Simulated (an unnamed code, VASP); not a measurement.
## One calculation of AlP, two programs

```
Al P
1.0
     3.92686    0.00000    0.00000
    -1.96343    3.40076    0.00000
     0.00000    0.00000   32.60710
Al P
2 2
Cartesian
  0.0000 2.2672 14.1306
  0.0000 2.2672 18.4757
  1.9634 1.1336 14.0792
  1.9634 1.1336 18.5287
```

Alike in both runs: functional PBE; dispersion D3(BJ); k mesh 9 × 9 × 1; occupations gaussian, width 0.02 eV; no spin polarisation.

The unnamed code relaxed the structure, and its values are those at the end. VASP's run is a single point on that final structure, the one shown.

|  | VASP | unnamed code |
| --- | --- | --- |
| version | VASP 6.6.1 | unnamed code |
| potentials or method | VASP PAW PBE potentials, release 64 (Al, P) | scalar-relativistic, plane waves, PAW |
| plane-wave cutoff (eV) | 520 | 420 |
| valence electrons in the cell | 16 | 16 |

```tsv
	VASP	unnamed code	unnamed code less VASP
gap on the k mesh at the Fermi level (eV)	1.82	1.82	-0.001
least direct gap on the mesh (eV)	1.83	1.83	0.000
```

The unnamed code warned: «stress_scf_threshold_loose».
